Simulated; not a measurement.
Computed with an electronic-structure code, DFT PBE, scalar-relativistic, plane waves, PAW. All cells share a 420 eV cutoff and Γ-centred k meshes spaced at most about 0.3 Å⁻¹ (about 0.25 or finer for metals, 2π included). No spin polarisation in the final relaxations.

All energies are static (0 K, no zero-point motion).

Two relaxed structures of AlGa₅Sb₆:

A.

```yaml
crystal:
  lattice:
    - [4.39824, 0.00000, 0.00000]
    - [0.00000, 4.39824, 0.00000]
    - [0.00000, 0.00000, 18.63138]
  atoms:
    - { symbol: Al, position: [0.00000, 0.00000, 0.00000] }
    - { symbol: Ga, position: [0.00000, 0.00000, 0.66656] }
    - { symbol: Ga, position: [0.50000, 0.50000, 0.83303] }
    - { symbol: Ga, position: [0.50000, 0.50000, 0.16697] }
    - { symbol: Ga, position: [0.00000, 0.00000, 0.33344] }
    - { symbol: Ga, position: [0.50000, 0.50000, 0.50000] }
    - { symbol: Sb, position: [0.50000, 0.00000, 0.74980] }
    - { symbol: Sb, position: [0.00000, 0.50000, 0.91654] }
    - { symbol: Sb, position: [0.50000, 0.00000, 0.08346] }
    - { symbol: Sb, position: [0.00000, 0.50000, 0.25020] }
    - { symbol: Sb, position: [0.50000, 0.00000, 0.41672] }
    - { symbol: Sb, position: [0.00000, 0.50000, 0.58328] }
```

B.

```yaml
crystal:
  lattice:
    - [4.38077, 0.00000, 0.00000]
    - [-2.19038, 3.79386, 0.00000]
    - [0.00000, 0.00000, 21.66184]
  atoms:
    - { symbol: Al, position: [0.66667, 0.33333, 0.16657] }
    - { symbol: Ga, position: [0.66667, 0.33333, 0.50024] }
    - { symbol: Ga, position: [0.66667, 0.33333, 0.83346] }
    - { symbol: Ga, position: [0.33333, 0.66667, 0.00007] }
    - { symbol: Ga, position: [0.33333, 0.66667, 0.33379] }
    - { symbol: Ga, position: [0.33333, 0.66667, 0.66684] }
    - { symbol: Sb, position: [0.66667, 0.33333, 0.29159] }
    - { symbol: Sb, position: [0.66667, 0.33333, 0.62491] }
    - { symbol: Sb, position: [0.66667, 0.33333, 0.95813] }
    - { symbol: Sb, position: [0.33333, 0.66667, 0.12473] }
    - { symbol: Sb, position: [0.33333, 0.66667, 0.45835] }
    - { symbol: Sb, position: [0.33333, 0.66667, 0.79151] }
```

Problem. Which form is favoured at zero pressure, and by what margin per atom?

Solution. A is lower, by 11 meV/atom. A has Al and Ga ordered on zinc blende sites, space group P-4m2 (No. 115), 30.0 Å³/atom and no gap on its mesh; B has Al and Ga ordered on wurtzite sites, space group P3m1 (No. 156), 30.0 Å³/atom and no gap. In A, Al is surrounded by 4 Sb at 2.69 Å; Ga on a site of symmetry 2mm has 4 Sb at 2.69 Å; Sb on its first site is surrounded by 4 Ga at 2.69 Å; 4 more sites not described. In B, Al has 4 Sb at 2.69–2.71 Å; Ga on its first site has 4 Sb at 2.69–2.70 Å; Sb on its first site has 3 Ga at 2.69 Å and 1 Al at 2.71 Å; 9 more sites not described. Both come from invented guesses.

Spin–orbit coupling, which can matter for Sb, is left out. The zero gap of P-4m2, P3m1 may come from the functional, which often closes small gaps. Cells relaxed within their symmetry can be saddle points.

The zinc blende arrangement is favoured by 11 meV/atom, although both forms have the same volume per atom and nearly identical tetrahedral bonds. The preference must therefore come mainly from beyond the nearest-neighbour shell. Wurtzite has eclipsed bonds along its axis, which bring some cations and anions closer together as third neighbours. That pays off in strongly ionic compounds, but probably too little in weakly polar antimonides to offset the less favourable bond arrangement.

Al and Ga fit the same framework with little strain because the filled 3d shell of Ga screens the nucleus poorly and keeps the atom compact. The Al layers are stacked along different crystal directions in the two cells, so the margin also contains a cation-ordering term, which this size match suggests is small.

The missing gap conflicts with the semiconducting character of both AlSb and GaSb. PBE probably places the cation-s-rich conduction states at Γ too low relative to the Sb p valence states. The comparison doesn't establish stability against separation into the two binaries.

Of two of the runs behind this (PBE cell relaxation; inputs of 12 atoms), the shorter needed 5.1 min of wall time and the longer 13 min, on one thread of Arm Neoverse V2. Launch command: `dft run input.yaml --threads 1 --pin off --max-ram 2560MiB --backend cpu --events-out ev --progress --plain --runs-dir out`. The hosts were shared, and the program was a development build.
